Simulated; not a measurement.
All numbers below come from DFT PBE, scalar-relativistic, plane waves, PAW. All cells share a 420 eV cutoff and Γ-centred k meshes spaced about 0.3 Å⁻¹ or finer (0.25 for metals, 2π included). No spin polarisation.

Temperature and zero-point effects are left out.

Two forms of SnGe2 were relaxed alike.

A.

```
Sn Ge
1.0
     4.29229    0.00000    0.00000
    -2.14614    3.71723    0.00000
     0.00000    0.00000   10.53351
Sn Ge
2 4
Direct
  0.00000 0.00000 0.86360
  0.00000 0.00000 0.13640
  0.33333 0.66667 0.77339
  0.66667 0.33333 0.22661
  0.33333 0.66667 0.53630
  0.66667 0.33333 0.46370
```

B.

```
Sn Ge
1.0
    -2.12968    6.44530    3.04611
     2.12968   -6.44530    3.04611
     2.12968    6.44530   -3.04611
Sn Ge
2 4
Direct
  0.15078 0.90078 0.25000
  0.84922 0.09922 0.75000
  0.56171 0.13508 0.42663
  0.79155 0.86492 0.92663
  0.20845 0.13508 0.07337
  0.43829 0.86492 0.57337
```

Task: Which would you expect to be lower, and how large is the difference?

Result: A is lower, by 10 meV/atom. A has Sn and Ge ordered on diamond sites, space group P-3m1 (No. 164), 28.0 Å³/atom and no gap on its mesh; B has Sn and Ge ordered on diamond sites, space group Imma (No. 74), 27.9 Å³/atom and no gap. Counting Ge atoms around Sn (those within 1.25 times the shortest such distance or 1.15 times the sum of covalent radii), A has Sn 3 and B has Sn 2. Even the lower one lies +0.04 eV/atom against the reference forms of the elements (uncorrected), so neither is stable at this level. In A, Sn is surrounded by 3 Ge at 2.65 Å and 1 Sn at 2.87 Å; Ge on its first site is surrounded by 1 Ge at 2.50 Å and 3 Sn at 2.65 Å; Ge on its second site has 4 Ge at 2.50–2.59 Å. In B, around Sn lie 2 Ge at 2.69 Å and 2 Sn at 2.81 Å; Ge is surrounded by 3 Ge at 2.51–2.55 Å and 1 Sn at 2.69 Å. Both come from trial cells of a structure search.

For metals, differences of a few meV/atom aren't resolved. The zero gap of P-3m1, Imma may come from the functional, which often closes small gaps. With atoms moved at random, A came back. B had no clear such test and can be a saddle point.

Both forms keep the tetrahedral diamond network at almost the same volume, so the small preference for A reflects how Sn and Ge share the sites rather than a change in bonding type. A has more Sn–Ge contacts and fewer Sn–Sn ones, which probably accounts for its lower energy. The gain is modest because the two group 14 elements differ little in electronegativity, and mixed bonds therefore gain little ionic stabilisation.

Against this stands the size mismatch. In A the Ge double layer must match the wider Sn-containing layers, which stretches its lateral Ge–Ge bonds to 2.59 Å, while those along the stacking axis stay at 2.50 Å. This strain, with too little chemical gain to offset it, plausibly explains the positive energy relative to the elements, in line with the known poor mutual solubility of Ge and Sn. The comparison ranks two ordered arrangements only and doesn't show whether either is preferred over a random alloy of the same composition.

Wall time of the runs, where recorded: PBE cell relaxation (2 runs, 6 atoms), 7.5 to 15 min each on one thread; PBE phonon run, 24 min on 3 threads. They ran on Intel Xeon at 2.5 GHz (Skylake/Cascade Lake). Launch command of the longest: `dft run input.yaml --threads 3 --pin off --max-ram 7680MiB --backend cpu --events-out ev --progress --plain --runs-dir out`. The times give a sense of scale, and aren't a controlled comparison. The hosts were shared, so the times are rough. The program was a development build.
